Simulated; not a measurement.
Level of theory: DFT PBE, scalar-relativistic, plane waves, PAW. All cells share a 420 eV cutoff and Γ-centred k meshes spaced at most about 0.3 Å⁻¹ (about 0.25 or finer for metals, 2π included). No spin polarisation in the final relaxations.

All energies are static (0 K, no zero-point motion).

Two relaxed structures of Sn₅GeTe₆:

A. Space group Pm (No. 6), monoclinic, a = 4.578 Å, b = 4.472 Å, c = 19.125 Å, β = 91.2°. Sn on its first site has 3 Te at 3.09 Å and 3 Te at 3.32–3.42 Å; Sn on its second site is surrounded by 6 Te at 3.09–3.33 Å; Sn on its third site is surrounded by 3 Te at 3.08–3.10 Å and 3 Te at 3.29–3.32 Å; Ge has 3 Te at 2.90–2.91 Å, 1 Te at 3.28 Å and 2 Te at 3.54 Å; Te on its first site is surrounded by 1 Ge at 2.91 Å, 2 Sn at 3.09 Å and 3 Sn at 3.33–3.42 Å; 7 more sites not described.

B. Space group P4/mmm (No. 123), tetragonal, a = 4.494 Å, c = 19.025 Å. Sn on a site of symmetry 4mm is surrounded by 6 Te at 3.18–3.26 Å; around Sn on a second site of symmetry 4mm lie 6 Te at 3.12–3.21 Å; Sn on a site of symmetry 4/mmm is surrounded by 6 Te at 3.18 Å; Ge is surrounded by 6 Te at 3.04–3.18 Å; Te on a site of symmetry 4mm is surrounded by 1 Ge at 3.04 Å and 5 Sn at 3.18–3.26 Å; 3 more sites not described.

Problem. Which would you expect to be lower, and how large is the difference?

Solution. A is lower, by 8 meV/atom. The two are nearly one structure: a small distortion parts them. A has Sn and Ge ordered on rock salt sites, space group Pm (No. 6), 32.6 Å³/atom and a gap of 0.19 eV on its mesh; B has Sn and Ge ordered on rock salt sites, space group P4/mmm (No. 123), 32.0 Å³/atom and no gap. Both come from invented guesses.

Spin–orbit coupling, which can matter for Te, is left out. Kohn–Sham gaps at this level usually fall short of measured ones. The missing spin–orbit coupling can work the other way here. The zero gap of P4/mmm may come from the functional, which often closes small gaps, or the cell may be a true semimetal. Cells relaxed within their symmetry can be saddle points. The Pm cell of Sn5GeTe6 came from shaking the P4/mmm one.

Time and hardware: of two of the runs behind this (PBE cell relaxation; inputs of 12 atoms), the shorter took 37 s of wall time and the longer 98 s, on 4 threads of Intel Xeon 6975P-C (Granite Rapids). Launch command: `dft run input.yaml --threads 4 --pin off --max-ram 8192MiB --backend cpu --events-out ev --progress --plain --runs-dir out`. The hosts were shared, so the times are rough. The program was a development build.
